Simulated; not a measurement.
A trial form of Lu2SiO

These are results of DFT PBE, scalar-relativistic, plane waves, PAW, not measurements. Cutoff 420 eV, Gaussian smearing, Γ-centred meshes. Cell and atoms relax first on a coarse mesh, the cell is then made exact in the group found at 0.06 to 0.08 Å, and last on a converged mesh; the steps can't lower the symmetry of their start. No spin polarisation.

Recipe of this trial structure of Lu2SiO: random cell by space group and Wyckoff sites (I4cm, No. 108). Its size is a rough estimate.

```
CELL_PARAMETERS angstrom
-3.48952 3.48952 2.93522
3.48952 -3.48952 2.93522
3.48952 3.48952 -2.93522
ATOMIC_POSITIONS crystal
Lu 0.22940 0.72940 0.05297
Lu 0.67643 0.17643 0.94703
Lu 0.72940 0.67643 0.50000
Lu 0.17643 0.22940 0.50000
Si 0.78304 0.28304 0.50000
Si 0.28304 0.78304 0.50000
O 0.94465 0.94465 0.00000
O 0.44465 0.44465 0.00000
```

Energies over the elements count from the elements' standard structures at the same level (O₂ as a molecule), with no fitted energy shifts.

Q: Describe the relaxed structure.

A: The symmetry goes from I4cm (No. 108) to P4/mmm (No. 123), and the primitive cell from 8 to 4 atoms. The volume per atom grows by 8.1 %, from 17.9 to 19.3 Å³. The shortest distance goes from 2.42 Å (Lu–Si) to 2.27 Å (Lu–O). The end is written in a standard setting, so origin, axes and order of atoms can differ from the start's. Conventional cell: a = 4.542 Å, c = 3.745 Å. Lu has 2 O at 2.27 Å and 4 Si at 2.94 Å; around Si lie 8 Lu at 2.94 Å; O is surrounded by 4 Lu at 2.27 Å.

```cif
data_structure
_symmetry_space_group_name_H-M 'P4/mmm'
_symmetry_Int_Tables_number 123
_cell_length_a 4.5420
_cell_length_b 4.5420
_cell_length_c 3.7447
_cell_angle_alpha 90.000
_cell_angle_beta 90.000
_cell_angle_gamma 90.000
_cell_volume 77.25
loop_
_atom_site_label
_atom_site_type_symbol
_atom_site_symmetry_multiplicity
_atom_site_Wyckoff_symbol
_atom_site_fract_x
_atom_site_fract_y
_atom_site_fract_z
_atom_site_occupancy
Lu1 Lu 2 f 0.50000 0.00000 0.00000 1
Si1 Si 1 d 0.50000 0.50000 0.50000 1
O1 O 1 a 0.00000 0.00000 0.00000 1
```

Q: How does it come out in energy, and is it a metal?

A: The energy over the elements is −1.70 eV/atom and the gap on the 8×8×10 mesh of the 4-atom cell is 0 eV (a metal).

It lies below the elements, which doesn't yet make it stable against other compounds or structures.

The last run used Gaussian smearing of 0.10 eV. A later test with randomly moved atoms came back to the same energy, though modes that don't fit the test's cell weren't probed.

Time and hardware: of two of the runs behind this (PBE cell relaxation; inputs of 4 to 8 atoms), the shorter needed 80 s of wall time and the longer 87 s, on one thread of Intel Xeon Platinum 8375C (Ice Lake). Launch command: `dft run input.yaml --threads 1 --pin off --max-ram 2560MiB --backend cpu --events-out ev --progress --plain --runs-dir out`. The hosts were shared, and the program was a development build.
